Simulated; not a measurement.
Computed with an electronic-structure code, DFT PBE, scalar-relativistic, plane waves, PAW. All cells share a 420 eV cutoff and Γ-centred k meshes spaced at most about 0.3 Å⁻¹ (about 0.25 or finer for metals, 2π included). No spin polarisation.

Each guess is relaxed in cell and atoms at zero pressure, on a coarse mesh first where it starts far from rest and then on a converged one. The steps can't lower the symmetry of the start, but it can rise. Energies are static (0 K, no zero-point motion).

Two unrelaxed guesses for TaAl₂ZnN₄:

A.

```cif
data_structure
_symmetry_space_group_name_H-M 'P4/mmm'
_symmetry_Int_Tables_number 123
_cell_length_a 4.0616
_cell_length_b 4.0616
_cell_length_c 5.1535
_cell_angle_alpha 90.000
_cell_angle_beta 90.000
_cell_angle_gamma 90.000
_cell_volume 85.01
loop_
_atom_site_label
_atom_site_type_symbol
_atom_site_symmetry_multiplicity
_atom_site_Wyckoff_symbol
_atom_site_fract_x
_atom_site_fract_y
_atom_site_fract_z
_atom_site_occupancy
Ta1 Ta 1 c 0.50000 0.50000 0.00000 1
Al1 Al 2 g 0.00000 0.00000 0.75000 1
Zn1 Zn 1 d 0.50000 0.50000 0.50000 1
N1 N 4 i 0.50000 0.00000 0.75000 1
```

B.

```cif
data_structure
_symmetry_space_group_name_H-M 'P3m1'
_symmetry_Int_Tables_number 156
_cell_length_a 3.1968
_cell_length_b 3.1968
_cell_length_c 10.6633
_cell_angle_alpha 90.000
_cell_angle_beta 90.000
_cell_angle_gamma 120.000
_cell_volume 94.38
loop_
_atom_site_label
_atom_site_type_symbol
_atom_site_symmetry_multiplicity
_atom_site_Wyckoff_symbol
_atom_site_fract_x
_atom_site_fract_y
_atom_site_fract_z
_atom_site_occupancy
Ta1 Ta 1 a 0.00000 0.00000 0.50628 1
Al1 Al 1 b 0.33333 0.66667 0.23785 1
Al2 Al 1 b 0.33333 0.66667 0.75322 1
Zn1 Zn 1 a 0.00000 0.00000 0.00000 1
N1 N 1 a 0.00000 0.00000 0.18648 1
N2 N 1 b 0.33333 0.66667 0.41523 1
N3 N 1 a 0.00000 0.00000 0.70186 1
N4 N 1 b 0.33333 0.66667 0.93061 1
```

Task: Do they relax into the same structure? If not, which is lower?

Result: No. B ends lower, by 0.51 eV/atom. A: P4/mmm at 10.6 Å³/atom → P4/mmm at 10.6 Å³/atom; B: P3m1 at 11.8 Å³/atom → P3m1 at 11.9 Å³/atom. Counting N atoms around Al, Ta and Zn (those within 1.25 times the shortest such distance or 1.15 times the sum of covalent radii; a plus sign parts nearer from farther groups; the shortest distance is added where it is long for a bond; a slash parts the counts of unlike sites), the end of A has Ta 8, Al 4, Zn 8 from 2.5 Å and the end of B has Ta 4, Al 1+3/3+1, Zn 3+1. End of A. Conventional cell: a = 3.745 Å, c = 6.066 Å. Ta has 8 N at 2.28 Å, 2 Zn at 3.03 Å and 8 Al at 3.10 Å; around Al lie 4 N at 1.90 Å, 1 Al at 2.84 Å, 4 Zn at 3.01 Å and 4 Ta at 3.10 Å; Zn has 8 N at 2.55 Å, 8 Al at 3.01 Å and 2 Ta at 3.03 Å; around N lie 2 Al at 1.90 Å, 2 Ta at 2.28 Å and 2 Zn at 2.55 Å. End of B. Conventional cell: a = 3.248 Å, c = 10.441 Å. Ta has 4 N at 2.01–2.02 Å; Al on its first site is surrounded by 3 N at 1.89 Å and 1 N at 2.10 Å; Zn has 3 N at 1.97 Å and 1 N at 2.21 Å; N on its first site is surrounded by 3 Al at 1.89 Å and 1 Zn at 2.21 Å; 4 more sites not described.

Ends held by symmetry can be saddle points. These runs have no spin–orbit coupling, which can matter for Ta. A magnetic state wasn't ruled out in cells without spin, among them P3m1, P4/mmm.
